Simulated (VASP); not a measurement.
Set up this calculation in VASP 6.6.1, as the native input.

| Item | Value |
| --- | --- |
| Task | single point |
| Functional | r2SCAN |
| Potentials or basis | VASP PAW PBE potentials, release 64 (C, O) |
| Cutoff | 520 eV |
| k mesh | 1 × 1 × 1 |
| Occupations | gaussian, width 0.01 eV |
| Spin | no spin polarisation |
| Dipole correction | no |
| Further INCAR settings | ALGO = Normal; EDIFF = 1e-06; NBANDS = 12 |

CO, in a box:

```
CELL_PARAMETERS angstrom
11.00000 0.00000 0.00000
0.00000 11.00000 0.00000
0.00000 0.00000 11.00000
ATOMIC_POSITIONS crystal
C 0.50000 0.50000 0.44873
O 0.50000 0.50000 0.55127
```

One way to write it, as run:

POSCAR

```
CO
1.0
   11.0000000000      0.0000000000      0.0000000000
    0.0000000000     11.0000000000      0.0000000000
    0.0000000000      0.0000000000     11.0000000000
C O
1 1
Direct
    0.5000000000      0.5000000000      0.4487272727
    0.5000000000      0.5000000000      0.5512727273
```

INCAR.step1

```
  ALGO = Normal
  EDIFF = 1E-4
  ENCUT = 520
  GGA = PE
  ISMEAR = 0
  LASPH = T
  LCHARG = F
  LREAL = F
  LWAVE = T
  NBANDS = 12
  NELM = 100
  PREC = Accurate
  SIGMA = 0.01
```

INCAR.step2

```
  ALGO = Normal
  EDIFF = 1E-6
  ENCUT = 520
  ISIF = 2
  ISMEAR = 0
  ISTART = 1
  LASPH = T
  LCHARG = T
  LELF = T
  LMIXTAU = T
  LREAL = F
  LVHAR = T
  LWAVE = F
  METAGGA = R2SCAN
  NBANDS = 12
  NELM = 100
  PREC = Accurate
  SIGMA = 0.01
```

KPOINTS

```
k-points
0
Gamma
  1 1 1
```

Potentials or basis: VASP PAW PBE potentials, release 64 (C, O).

The run is started by

```console
$ cat potpaw_PBE.64/C/POTCAR potpaw_PBE.64/O/POTCAR > POTCAR
$ cp INCAR.step1 INCAR
$ mpirun -np 1 vasp_gam > vasp.out
$ cp INCAR.step2 INCAR
$ mpirun -np 1 vasp_gam > vasp.out
```

It gave:

The largest force is 0.829 eV/Å and the gap between the frontier levels is 7.81 eV.

Caveat: the standard files for N, O and F lose accuracy on very short bonds; the PAW data sets were made with another functional, which shifts forces and pressure a little.

Wall time 5 min on 1 thread of Intel(R) Xeon(R) Platinum 8559C (Emerald Rapids), on a shared host, peak memory 1.2 GiB.
